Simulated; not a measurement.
TlS as a GaSe-type monolayer was relaxed with 4 functionals in a plane-wave code, cell and atoms free, the symmetry of the start kept (meshes: PBE 12×12×1, r2SCAN 6×6×1, PBEsol 6×6×1, LDA 6×6×1). No spin polarisation. The prototype was imposed, so other structures may be more stable.

The r2SCAN result:
```xyz
4
Lattice="4.0009 0.0000 0.0000 -2.0004 3.4649 0.0000 0.0000 0.0000 33.6548" Properties=species:S:1:pos:R:3 pbc="T T F"
Tl    0.0000    2.3099   12.4226
Tl    0.0000    2.3099    9.5774
S     2.0004    1.1550   13.6318
S     2.0004    1.1550    8.3682
```
Periodic in the plane only; c spans the vacuum.

The sheet's in-plane cell has a = 4.001 Å, b = 4.001 Å (γ = 120.0°), and its outermost atoms lie 5.26 Å apart along the normal. Around Tl lie 3 S at 2.61 Å and 1 Tl at 2.85 Å; around S lie 3 Tl at 2.61 Å.

Question: Order the functionals by the relaxed area, smallest first.
A. LDA
B. r2SCAN
C. PBE
D. PBEsol

Answer: A (3.32 Å²/atom), D (3.41 Å²/atom), B (3.47 Å²/atom), C (3.59 Å²/atom).

Question: How does the cell change with PBE?

Answer: a = 4.074 Å; the area differs by +3.7 % from r2SCAN's. Tl has 3 S at 2.64 Å and 1 Tl at 2.90 Å; S has 3 Tl at 2.64 Å.

Question: What lattice does PBEsol give?

Answer: a = 3.967 Å; the area differs by -1.7 % from r2SCAN's. Around Tl lie 3 S at 2.59 Å and 1 Tl at 2.83 Å; around S lie 3 Tl at 2.59 Å.

Question: Held at the r2SCAN cell, what mean stress do LDA and PBE find, and does its sign point to their own minimum?

Answer: Yes. LDA -2.05 N/m, and its relaxed area is -4.3 % from r2SCAN's; PBE +1.45 N/m, and its relaxed area is +3.7 % from r2SCAN's. Compression counts positive, so a positive stress asks for a larger cell.
